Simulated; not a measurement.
**Is this NaTiPt2 structure stable?**

The cell was found from a structure generator's guess, not taken from experiment.

These are results of an electronic-structure code, DFT PBE, scalar-relativistic, plane waves, PAW, not measurements. The final run on the 4-atom cell used 420 eV, a Γ-centred 16×16×6 mesh, 0.10 eV smearing and no spin polarisation.

```
Na Ti Pt
1.0
     3.05229    0.00000    0.00000
     0.00000    3.05229    0.00000
     0.00000    0.00000    7.68920
Na Ti Pt
1 1 2
Direct
  0.50000 0.50000 0.00000
  0.50000 0.50000 0.50000
  0.00000 0.00000 0.70105
  0.00000 0.00000 0.29895
```

Energies over the elements count from the elements' standard structures at the same level, with no fitted energy shifts.

**Question.** These tests were run: energy against the elements; phonons on a 2×2×1 q mesh. What do they show?

**Answer.**

```csv
test,result
energy against the elements,−0.62 eV/atom
phonons on a 2×2×1 q mesh,no imaginary mode on the mesh
```

It fails none of these tests. Other phases of the system weren't compared here, so this isn't yet thermodynamic stability.

Spin–orbit coupling, which can matter for Pt, is left out. The run for the phonons used a 16×16×6 k mesh and Fermi–Dirac smearing of 0.15 eV.

Wall times, where recorded: PBE single point (2 runs, 4 atoms), 1.8 to 6.3 s each; PBE cell relaxation (4 atoms), 40 s; PBE phonon run, 14 min. They ran on one thread of Intel Xeon 6975P-C (Granite Rapids). This isn't a like-for-like benchmark. The hosts were shared, so the times are rough. The program was a development build.
